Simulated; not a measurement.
The calculation used DFT PBE, scalar-relativistic, plane waves, PAW. Cutoff 420 eV, Γ-centred meshes of about 0.25 Å⁻¹ or finer for metals and 0.3 Å⁻¹ for insulators (2π included), Gaussian smearing. No spin polarisation.

Temperature and zero-point effects are left out.

Two forms of Sr₂Pb₃WC₂ were relaxed alike.

1. Space group P6/mmm (No. 191), hexagonal, a = 6.499 Å, c = 5.559 Å. Sr is surrounded by 6 Pb at 3.35 Å, 3 Sr at 3.75 Å and 6 C at 3.81 Å; Pb has 2 W at 3.25 Å, 4 Pb at 3.25 Å, 4 Sr at 3.35 Å and 4 C at 3.88 Å; around W lie 2 C at 2.12 Å and 6 Pb at 3.25 Å; C is surrounded by 1 C at 1.32 Å, 1 W at 2.12 Å, 1 W at 3.44 Å, 6 Sr at 3.81 Å and 6 Pb at 3.88 Å.

2. Space group P6mm (No. 183), hexagonal, a = 5.352 Å, c = 8.303 Å. Around Sr lie 3 Sr at 3.09 Å, 6 C at 3.11–3.26 Å, 1 Pb at 3.26 Å and 3 W at 3.81 Å; Pb on a site of symmetry 3m is surrounded by 3 Pb at 3.09 Å, 3 W at 3.26 Å, 1 Sr at 3.26 Å and 3 Pb at 3.61 Å; around Pb on a site of symmetry 6mm lie 1 C at 2.16 Å, 1 W at 2.89 Å, 1 C at 3.52 Å and 6 Pb at 3.61 Å; W is surrounded by 1 C at 1.90 Å, 1 Pb at 2.89 Å, 6 Pb at 3.26 Å, 1 C at 3.26 Å and 6 Sr at 3.81 Å; C on its first site has 1 C at 1.36 Å, 1 Pb at 2.16 Å, 6 Sr at 3.26 Å and 1 W at 3.26 Å; 1 more site not described.

Task: Which is lower in energy, and by how much?

Result: Cell 1 is lower, by 163 meV/atom. Cell 1 has space group P6/mmm (No. 191), 25.4 Å³/atom and no gap on its mesh; cell 2 has space group P6mm (No. 183), 25.7 Å³/atom and no gap. Counting Pb, Sr or W atoms around C (for each partner element, those within 1.25 times its shortest distance or 1.15 times the sum of covalent radii, where it is the nearest in units of that sum or under 1.3; a plus sign parts groups by distance over the sum of covalent radii), cell 1 has C 1 and cell 2 has C 1+6. Cell 1 and cell 2 both hold C–C pairs. Even the lower one lies +0.51 eV/atom against the reference forms of the elements (uncorrected), so neither is stable at this level. Both come from trial cells of a structure search, whose lowest cell (Pm, 27.1 Å³/atom) lies 0.40 eV/atom below the lower of the two.

Spin–orbit coupling, which can matter for Pb and W, is left out. A magnetic state wasn't ruled out in cells without spin, among them P6/mmm. Cells relaxed within their symmetry can be saddle points. Some types were kept out of the candidates beforehand, so the set may lack a known form.

Timing: 3 of the runs behind this (PBE cell relaxation; inputs of 8 atoms) took 59 s to 8.2 min of wall time each, on one thread of Intel Xeon 6975P-C (Granite Rapids). Launch command: `dft run input.yaml --threads 1 --pin off --max-ram 2560MiB --backend cpu --events-out ev --progress --plain --runs-dir out`. The hosts were shared, so the times are rough. The program was a development build.
